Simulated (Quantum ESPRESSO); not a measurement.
## S K ELNES/XANES of CdS (Greenockite, P6_3mc) from DFT

Aim: the near-edge shape at the S K edge of CdS (Greenockite, P6_3mc), and what the core hole does to it.

Main program and level: Quantum ESPRESSO 7.5; X-ray absorption near-edge structure, plane-wave PAW PBE, one-electron final states by a Lanczos continued fraction.

The database entry behind the starting cell differs from later determinations by our own check (about 0.35 % long), so it need not match the best structure at ambient conditions.

### 1. The starting structure

The structure is hexagonal, space group P6_3mc (No. 186). The conventional cell has a = 4.150 Å, b = 4.150 Å, c = 6.737 Å, α = 90.00°, β = 90.00°, γ = 120.00°. Nearest to Cd lie 4 S at 2.53 to 2.54 Å. S has 4 Cd at 2.53 to 2.54 Å nearest. Farther neighbours and most contacts between anions are not listed.

### 2. Ground state of the crystal

The ground state comes first: it tells whether the system has a gap, which decides how the excited electron is treated.

The PAW data sets are made with ld1.x, with reconstruction data.

scf.in

```
&control
   calculation='scf', prefix='x', pseudo_dir='../pp', outdir='tmp', tprnfor=.true.
/
&system
   ibrav=0, nat=4, ntyp=3, nbnd=22
   ecutwfc=44, ecutrho=560
   occupations='smearing', smearing='mv', degauss=0.015
/
&electrons
   conv_thr=4.0e-08, electron_maxstep=120
   mixing_beta=0.5
/
ATOMIC_SPECIES
Cd 1.0 Cd.pbe-n-kjpaw.UPF
S3 1.0 S.pbe-nl-kjpaw.UPF
S 1.0 S.pbe-nl-kjpaw.UPF
CELL_PARAMETERS angstrom
  4.15000000 0.00000000 0.00000000
  -2.07500000 3.59400543 0.00000000
  0.00000000 0.00000000 6.73700000
ATOMIC_POSITIONS crystal
Cd   0.66666667 0.33333333 0.50000000
Cd   0.33333333 0.66666667 0.00000000
S3   0.66666667 0.33333333 0.87500000
S    0.33333333 0.66666667 0.37500000
K_POINTS automatic
7 7 4 0 0 0
```

Launch:

```console
OMP_NUM_THREADS=1 mpirun --oversubscribe --bind-to none -np 4 pw.x -nk 4 -in scf.in > scf.out
```

Log:

```text
     [... banner and references ...]
using ibrav=0 with symmetry is DISCOURAGED, use correct ibrav instead

     G-vector sticks info
     --------------------

     Using Slab Decomposition

     bravais-lattice index     =            0
     lattice parameter (alat)  =       7.8424  a.u.
     unit-cell volume          =     678.0941 (a.u.)^3
     number of atoms/cell      =            4
     number of atomic types    =            3
     number of electrons       =        36.00
     number of Kohn-Sham states=           22
     kinetic-energy cutoff     =      44.0000  Ry
     charge density cutoff     =     560.0000  Ry
     scf convergence threshold =      4.0E-08
     mixing beta               =       0.5000
     number of iterations used =            8  plain     mixing
     Exchange-correlation= SLA  PW   PBX  PBC
                           (   1   4   3   4   0   0   0)

     celldm(1)=   7.842363  celldm(2)=   0.000000  celldm(3)=   0.000000
     celldm(4)=   0.000000  celldm(5)=   0.000000  celldm(6)=   0.000000

     crystal axes: (cart. coord. in units of alat)
               a(1) = (   1.000000   0.000000   0.000000 )
               a(2) = (  -0.500000   0.866025   0.000000 )
               a(3) = (   0.000000   0.000000   1.623373 )

     reciprocal axes: (cart. coord. in units 2 pi/alat)
               b(1) = (  1.000000  0.577350 -0.000000 )
               b(2) = (  0.000000  1.154701  0.000000 )
               b(3) = (  0.000000 -0.000000  0.616001 )

     PseudoPot. #1 for Cd:     Pseudo is Projector augmented-wave + core cor, Zval = 12.0

     ../pp/S.pbe-nl-kjpaw.UPF
     Pseudo is Projector augmented-wave + core cor, Zval =  6.0
     Shape of augmentation charge: PSQ
     Using radial grid of 1151 points,  4 beta functions with:
                l(1) =   0
                l(2) =   0
                l(3) =   1
                l(4) =   1
     Q(r) pseudized with 0 coefficients

     ../pp/S.pbe-nl-kjpaw.UPF
     Pseudo is Projector augmented-wave + core cor, Zval =  6.0
     Shape of augmentation charge: PSQ
     Using radial grid of 1151 points,  4 beta functions with:
                l(1) =   0
                l(2) =   0
                l(3) =   1
                l(4) =   1
     Q(r) pseudized with 0 coefficients

     atomic species   valence    mass     pseudopotential
     Cd               12.00     1.00000     Cd( 1.00)
     S3                6.00     1.00000     S ( 1.00)
     S                 6.00     1.00000     S ( 1.00)

      6 Sym. Ops. (no inversion) found

   Cartesian axes

     site n.     atom                  positions (alat units)
         1        Cd     tau(   1) = (   0.5000000   0.2886751   0.8116867  )
         2        Cd     tau(   2) = (  -0.0000000   0.5773503   0.0000000  )
         3        S3     tau(   3) = (   0.5000000   0.2886751   1.4204518  )
         4        S      tau(   4) = (  -0.0000000   0.5773503   0.6087651  )

     number of k points=    28  Marzari-Vanderbilt smearing, width (Ry)=  0.0150
                       cart. coord. in units 2pi/alat
        k(    1) = (   0.0000000   0.0000000   0.0000000), wk =   0.0102041
        k(    2) = (   0.0000000   0.0000000   0.1540003), wk =   0.0204082
        k(    3) = (   0.0000000   0.0000000  -0.3080006), wk =   0.0102041
        k(    4) = (   0.0000000   0.1649572   0.0000000), wk =   0.0612245
        k(    5) = (   0.0000000   0.1649572   0.1540003), wk =   0.0612245
[...]
k(   26) = (   0.0000000  -0.3299144   0.1540003), wk =   0.0612245
        k(   27) = (   0.0000000  -0.4948717   0.1540003), wk =   0.0612245
        k(   28) = (  -0.1428571  -0.4123930   0.1540003), wk =   0.1224490

     Dense  grid:   151829 G-vectors     FFT dimensions: (  60,  60,  96)

     Smooth grid:    26789 G-vectors     FFT dimensions: (  36,  36,  54)

     Initial potential from superposition of free atoms

[...]
ethr =  5.66E-09,  avg # of iterations =  4.1

     total energy              =    -896.39572735 Ry
     estimated scf accuracy    <       0.00000013 Ry

     iteration # 10     ecut=    44.00 Ry     beta= 0.50
     Davidson diagonalization with overlap
     ethr =  3.65E-10,  avg # of iterations =  4.9

     total energy              =    -896.39572722 Ry
     estimated scf accuracy    <       0.00000041 Ry

     iteration # 11     ecut=    44.00 Ry     beta= 0.50
     Davidson diagonalization with overlap
     ethr =  3.65E-10,  avg # of iterations =  3.0

     End of self-consistent calculation

          k = 0.0000 0.0000 0.0000 (  3357 PWs)   bands (ev):

    -6.8642  -6.4387  -2.2106  -2.1885  -2.1885  -2.1022  -2.1022  -1.7876
    -1.7876  -1.6974  -1.6974  -1.3640   1.0976   4.6809   4.6809   5.3986
     5.4410   5.4411   6.6292   8.2268  11.9026  11.9034

          k = 0.0000 0.0000 0.1540 (  3345 PWs)   bands (ev):

    -6.8005  -6.4986  -2.1792  -2.1792  -2.1653  -2.1184  -2.1184  -1.7713
    -1.7713  -1.7075  -1.7075  -1.6310   1.7066   4.4034   4.7857   4.7857
     5.3227   5.3227   7.5173   8.2998  11.7577  12.5241

          k = 0.0000 0.0000-0.3080 (  3314 PWs)   bands (ev):

    -6.6477  -6.6477  -2.1520  -2.1520  -2.1520  -2.1520  -1.9860  -1.9859
[...]
5.0475   5.0475   8.2775   8.2775  11.6314  11.6314

          k = 0.0000 0.1650 0.0000 (  3361 PWs)   bands (ev):

[...]
5.2507   5.3044   7.5705   8.9188  11.3195  12.1832

          k = 0.0000 0.1650 0.1540 (  3350 PWs)   bands (ev):

[...]
5.0143   5.1678   8.1027   8.9841  11.2809  11.7032

          k = 0.0000 0.1650-0.3080 (  3340 PWs)   bands (ev):

[...]
k = 0.0000 0.3299 0.0000 (  3340 PWs)   bands (ev):

[...]
k = 0.0000 0.3299-0.3080 (  3330 PWs)   bands (ev):

[...]
k = 0.0000 0.4949-0.3080 (  3338 PWs)   bands (ev):

[...]
k = 0.1429 0.2474-0.3080 (  3344 PWs)   bands (ev):

[...]
k = 0.1429 0.4124-0.3080 (  3326 PWs)   bands (ev):

[...]
k = 0.1429 0.5774 0.1540 (  3340 PWs)   bands (ev):

[...]
k = 0.1429 0.5774-0.3080 (  3340 PWs)   bands (ev):

[...]
k = 0.2857 0.4949 0.0000 (  3338 PWs)   bands (ev):

[...]
k = 0.2857 0.4949 0.1540 (  3345 PWs)   bands (ev):

[...]
k = 0.2857 0.4949-0.3080 (  3340 PWs)   bands (ev):

[...]
k = 0.0000-0.1650 0.1540 (  3350 PWs)   bands (ev):

[...]
k = 0.0000-0.3299 0.1540 (  3347 PWs)   bands (ev):

[...]
4.7290   4.8276   8.6798   9.5610  10.9354  11.2355

          k = 0.0000-0.4949 0.1540 (  3345 PWs)   bands (ev):

[...]
-1.7181  -1.6773  -1.4974  -1.2718   1.3412   1.8651   3.2637   3.7822
     4.4107   4.5657   8.7572   9.3966  10.9872  11.0958

          k =-0.1429-0.4124 0.1540 (  3330 PWs)   bands (ev):

    -6.4847  -6.3483  -2.0907  -2.0780  -1.9866  -1.9523  -1.8507  -1.8231
    -1.7385  -1.7202  -1.5838  -1.2678   1.5709   2.2022   3.2546   3.5540
     4.3090   4.5690   9.1693  10.0245  10.8492  11.3067

     the Fermi energy is     6.1875 ev

!    total energy              =    -896.39572727 Ry
     total all-electron energy =    -23975.696843 Ry
     estimated scf accuracy    <       0.00000001 Ry
     smearing contrib. (-TS)   =       0.00000003 Ry
     internal energy E=F+TS    =    -896.39572730 Ry

     The total energy is F=E-TS. E is the sum of the following terms:
     one-electron contribution =     -73.31138722 Ry
     hartree contribution      =      66.29371164 Ry
     xc contribution           =     -56.03654992 Ry
     ewald contribution        =    -169.76338554 Ry
     one-center paw contrib.   =    -663.57811626 Ry

     convergence has been achieved in  11 iterations

     Forces acting on atoms (cartesian axes, Ry/au):

     atom    1 type  1   force =     0.00000000    0.00000000   -0.00271441
     atom    2 type  1   force =     0.00000000    0.00000000   -0.00270842
     atom    3 type  2   force =     0.00000000    0.00000000    0.00271729
     atom    4 type  3   force =     0.00000000    0.00000000    0.00270554

     Total force =     0.005423     Total SCF correction =     0.000030

     XML data file, charge density, pseudopotentials, collected wavefunctions

=------------------------------------------------------------------------------=
   JOB DONE.
=------------------------------------------------------------------------------=
```

The job ended after 20 s (4 MPI ranks of Arm Neoverse V2, shared host; peak memory 0.25 GiB; 79 s of CPU time).

Absorbing atoms carry a label of their own (element plus a letter or digit), as the spectrum program needs them as separate species.

The mesh shows a gap of 1.19 eV, so the hole is first treated in a charged cell, without the excited electron.

### 3. Spectrum without a core hole, S atom 3

Without a hole the spectrum is the empty density of states of the right symmetry on the absorber, weighted by matrix elements. It needs only the small cell and serves as the baseline.

The absorber has 1 Cd at 2.53 Å and 3 Cd at 2.54 Å (tetrahedral, site symmetry 3m).

xspectra.in

```
&input_xspectra
   calculation='xanes_dipole', edge='K'
   prefix='x', outdir='tmp', xiabs=2, xe0=6.0351
   xonly_plot=.false., x_save_file='xanes.sav'
   xniter=3000, xcheck_conv=20, xerror=0.005
   xcoordcrys=.false., xepsilon(1)=1, xepsilon(2)=0, xepsilon(3)=0
/
&plot
   xnepoint=413, xemin=-10, xemax=45, terminator=.true., cut_occ_states=.true.
   xgamma=0.4
/
&pseudos
   filecore='../S.wfc'
/
&cut_occ
   cut_desmooth=0.1, cut_stepl=0.05, cut_stepu=0.05, cut_ierror=1e-5
/
6 6 4 0 0 0
```

Launch:

```console
OMP_NUM_THREADS=1 mpirun --oversubscribe --bind-to none -np 4 xspectra.x -nk 4 -in xspectra.in > xspectra.out
```

Log:

```text
     [... banner and references ...]
Reading input_file

     calculation: xanes_dipole

     xepsilon  [cartesian coordinates]:   1.000000   0.000000   0.000000

     xonly_plot: FALSE
        => complete calculation: Lanczos + spectrum plot

     filecore (core-wavefunction file): ../S.wfc

     main plot parameters:
        cut_occ_states: TRUE
        gamma_mode:  constant
        -> using xgamma [eV]:  0.40
        xemin [eV]: -10.00
        xemax [eV]:  45.00
        xnepoint:  413
        xe0 [eV]:   6.035100 (energy zero read in input file)

[...]
Results of STEP 1 successfully written in x_save_file
     x_save_file name:
     ->  xanes.sav
     x_save_file version:  2

     ... End STEP 1 ...

     ... Begin STEP 2 ...

     The spectrum is calculated using the following parameters:
        xe0 [eV]:    6.0351
        the occupied states are elimintate from the spectrum
        xemin [eV]: -10.00
        xemax [eV]:  45.00
        xnepoint:  413
        constant broadening parameter [eV]:    0.400
        Core level energy [eV]:  -2472.
         (from electron binding energy of neutral atoms in X-ray data booklet)

     Cross-section successfully written in xanes.dat

     ... End STEP 2 ...

                                END JOB XSpectra
```

The job ended after 56 s (4 MPI ranks; peak memory 0.22 GiB; 3.7 min of CPU time).

The S K spectrum, S atom 3, no core hole (energy from the lowest empty level; intensity scaled to a mean of 1 over the first 20 eV; the points at xe0, where the cut of filled states can leave a spike, are interpolated; polarised curves are means over the symmetry-equivalent atoms):

```tsv
E (eV)	isotropic	ε ⊥ c	ε ∥ c
-2.0	0.04	0.04	0.04
-1.0	0.06	0.06	0.06
0.0	0.10	0.10	0.10
1.0	0.26	0.26	0.26
2.0	0.72	0.73	0.68
3.0	1.28	1.26	1.31
4.0	1.42	1.42	1.41
5.0	1.40	1.47	1.27
6.0	1.72	1.66	1.84
7.0	1.63	1.55	1.80
8.0	0.98	1.11	0.73
9.0	0.98	1.08	0.78
10.0	0.65	0.59	0.78
11.0	0.68	0.65	0.75
12.0	0.70	0.66	0.78
13.0	0.99	0.87	1.21
14.0	1.15	1.24	0.97
15.0	1.34	1.44	1.14
16.0	0.93	0.88	1.04
17.0	0.88	0.82	1.00
18.0	0.91	0.89	0.93
19.0	0.74	0.76	0.69
20.0	0.64	0.71	0.51
21.0	0.64	0.66	0.61
22.0	0.78	0.78	0.77
23.0	0.88	0.85	0.94
24.0	1.08	1.05	1.14
25.0	1.15	1.12	1.20
26.0	1.21	1.31	1.02
27.0	1.18	1.20	1.13
28.0	0.86	0.77	1.02
29.0	1.04	0.93	1.27
30.0	1.08	1.01	1.22
31.0	1.31	1.41	1.12
32.0	1.01	1.05	0.93
```

Main maxima below 24 eV (height): 3.4 eV (1.34), 4.4 eV (1.79), 6.5 eV (1.92), 9.0 eV (0.98), 13.7 eV (1.23) and 15.2 eV (1.35). A K edge sees empty p states on the absorber.

### 4. Another broadening

The final state's lifetime shortens with energy, so measured features broaden above the edge; the saved Lanczos coefficients are redrawn with a width that grows.

xspectra_plot.in

```
&input_xspectra
   calculation='xanes_dipole', edge='K'
   prefix='x', outdir='tmp', xiabs=2, xe0=6.0351
   xonly_plot=.true., x_save_file='xanes.sav'
   xniter=3000, xcheck_conv=20, xerror=0.005
   xcoordcrys=.false., xepsilon(1)=1, xepsilon(2)=0, xepsilon(3)=0
/
&plot
   xnepoint=413, xemin=-10, xemax=45, terminator=.true., cut_occ_states=.true.
   gamma_mode='variable', gamma_energy(1)=4, gamma_energy(2)=25, gamma_value(1)=0.3, gamma_value(2)=2.5
/
&pseudos
   filecore='../S.wfc'
/
&cut_occ
   cut_desmooth=0.1, cut_stepl=0.05, cut_stepu=0.05, cut_ierror=1e-5
/
6 6 4 0 0 0
```

Launch:

```console
OMP_NUM_THREADS=1 xspectra.x -in xspectra_plot.in > xspectra_plot.out
```

Log:

```text
     [... banner and references ...]
Reading input_file
     -------------------------------------------------------------------------

     calculation: xanes_dipole

     xonly_plot: TRUE
        => only the spectrum plot

     main plot parameters:
        cut_occ_states: TRUE
        gamma_mode:  variable
        -> first, constant up to point ( 4.00, 0.30) [eV]
        -> then, linear up to point (25.00, 2.50) [eV]
        -> finally, constant up to xemax
        xemin [eV]: -10.00
        xemax [eV]:  45.00
        xnepoint:  413
[...]
xemin [eV]: -10.00
        xemax [eV]:  45.00
        xnepoint:  413
        energy-dependent broadening parameter:
         -> first, constant up to point ( 4.00, 0.30) [eV]
         -> then, linear up to point (25.00, 2.50) [eV]
         -> finally, constant up to xemax
        Core level energy [eV]:  -2472.
         (from electron binding energy of neutral atoms in X-ray data booklet)

     Cross-section successfully written in xanes.dat

     -------------------------------------------------------------------------
                                END JOB XSpectra
     -------------------------------------------------------------------------
[key lines of the parts left out:]
Fermi level [eV]:   5.4411
```

Run time: 3.6 s. Hardware: 1 MPI rank; peak memory 0.05 GiB.

With a Lorentzian half width 0.3 eV up to 4 eV, rising linearly to 2.5 eV at 25 eV (counted from xe0, 0.6 eV below the zero used here), the maxima are 2.9 eV (1.36), 3.4 eV (1.43), 4.4 eV (1.82), 6.4 eV (1.74) and 14.6 eV (1.07).

### 5. Reference energy of the supercell

The photon energy needs a difference of total energies, so the cell and mesh of the coming hole run are first run without a hole.

scf.in

```
&control
   calculation='scf', prefix='x', pseudo_dir='../pp', outdir='tmp', tprnfor=.true.
/
&system
   ibrav=0, nat=12, ntyp=2, nbnd=58
   ecutwfc=44, ecutrho=560
   occupations='fixed'
/
&electrons
   conv_thr=1.2e-07, electron_maxstep=120
   mixing_beta=0.5
/
ATOMIC_SPECIES
Cd 1.0 Cd.pbe-n-kjpaw.UPF
S 1.0 S.pbe-nl-kjpaw.UPF
CELL_PARAMETERS angstrom
  0.00000000 -7.18801085 0.00000000
  6.22500000 -3.59400543 0.00000000
  -2.07500000 3.59400543 6.73700000
ATOMIC_POSITIONS crystal
Cd   0.83333333 0.50000000 0.50000000
Cd   0.16666667 0.83333333 0.50000000
Cd   0.50000000 0.16666667 0.50000000
Cd   0.66666667 0.00000000 0.00000000
Cd   0.00000000 0.33333333 0.00000000
Cd   0.33333333 0.66666667 0.00000000
S    0.95833333 0.62500000 0.87500000
S    0.29166667 0.95833333 0.87500000
S    0.62500000 0.29166667 0.87500000
S    0.79166667 0.12500000 0.37500000
S    0.12500000 0.45833333 0.37500000
S    0.45833333 0.79166667 0.37500000
K_POINTS automatic
3 3 3 0 0 0
```

Launch:

```console
OMP_NUM_THREADS=1 mpirun --oversubscribe --bind-to none -np 4 pw.x -nk 4 -in scf.in > scf.out
```

Log:

```text
     [... banner and references ...]
[banner, memory and clock lines left out]
Found identity + (  0.3333  0.3333  0.0000) symmetry
     This is a supercell, fractional translations are disabled
     using ibrav=0 with symmetry is DISCOURAGED, use correct ibrav instead

     G-vector sticks info

     bravais-lattice index     =            0
     lattice parameter (alat)  =      13.5834  a.u.
     unit-cell volume          =    2034.2823 (a.u.)^3
     number of atoms/cell      =           12
[...]
Forces acting on atoms (cartesian axes, Ry/au):

     atom    1 type  1   force =    -0.00000750   -0.00001327   -0.00267073
     atom    2 type  1   force =     0.00001524    0.00000014   -0.00267073
     atom    3 type  1   force =    -0.00000774    0.00001313   -0.00267073
[...]
atom   11 type  2   force =     0.00000118   -0.00000203    0.00266679
     atom   12 type  2   force =    -0.00000235   -0.00000001    0.00266679

     Total force =     0.009238     Total SCF correction =     0.000094

     XML data file, charge density, pseudopotentials, collected wavefunctions
[key lines of the parts left out:]
!    total energy              =   -2689.18647647 Ry
convergence has been achieved in  12 iterations
```

Wall time 66 s (4 MPI ranks); peak memory 0.64 GiB.

Reference energy: -978617.911 eV with the cores included.

[end of part 1 of 3]

[Banner, clock and machine lines of the logs are left out without a mark of their own.]

[Logs are printed without paths, hosts, clocks, repeated set-up lines and the standing remarks that a program may print on its own settings, such as how far it seeks lower states.]

[Hosts, paths, dates, database ids (printed as entryN), source tags and the programs' standing remarks are cut or masked in the printed files.]

[Lists of maxima count a maximum above −3 eV only where it reaches 4 % of the highest in the window and stands out from its surroundings by 2 % of it (1.5 % where it reaches 55 %); shoulders and weaker maxima are passed over, and of the rest the first, up to two pre-edge ones and the few strongest are named.]
